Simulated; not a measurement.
## Calculated with an electronic-structure code: Ta2N, single run

The command:

```bash
dft run input.yaml --threads 1 --pin off --max-ram 2560MiB --backend cpu --events-out ev --progress --plain --runs-dir out
```

The input file (plane waves):

```yaml
crystal:
  lattice:
    - [0.0, 4.284353, 0.0]
    - [4.284353, 0.0, 0.0]
    - [2.142176, 2.142176, -4.080336]
  atoms:
    - { symbol: Ta, position: [0.258, 0.258, 0.484] }
    - { symbol: Ta, position: [0.008, 0.508, 0.984] }
    - { symbol: Ta, position: [0.492, 0.992, 0.016] }
    - { symbol: Ta, position: [0.742, 0.742, 0.516] }
    - { symbol: "N", position: [0.0, 0.0, 0.0] }
    - { symbol: "N", position: [0.75, 0.25, 0.5] }
  symmetry: { tolerance: 0.0003 }
kpoints:
  mp_grid: { grid: [5, 5, 5], shift: [0, 0, 0] }
  KSPACING: 400
magnetization:
  spin_polarized: false
scf:
  occupations: { method: fermi_dirac, width: 0.0141 }
  max_iter: 100
hamiltonian:
  pseudopotentials: { kind: paw }
  xc: pbesol
basis:
  ecutwfc: 420
output:
  forces: true
  stress: true
  eigenvalues: true
```

Origin of the cell: a known structure type with other elements, at an estimated volume, so it need not be a known compound.

Output:

```
Error: YAML parse error: error: line 16 column 3: unknown field `KSPACING`, expected one of mp_grid, list, band_path, initial_grid, further_shifts
  --> <input>:16:3
   |
14 | kpoints:
15 |   mp_grid: { grid: [5, 5, 5], shift: [0, 0, 0] }
16 |   KSPACING: 400
   |   ^ unknown field `KSPACING`, expected one of mp_grid, list, band_path, initial_grid, further_shifts
17 | magnetization:
18 |   spin_polarized: false
   |
```

**Question.** What went wrong?

**Answer.** It holds a keyword of another program: `kpoints.KSPACING` typed as 400. The input was rejected before any iteration.

The run behind this (6 atoms in its input) lasted 0.01 s of wall time on one thread of Arm Neoverse V1. The host was shared, and the program was a development build.
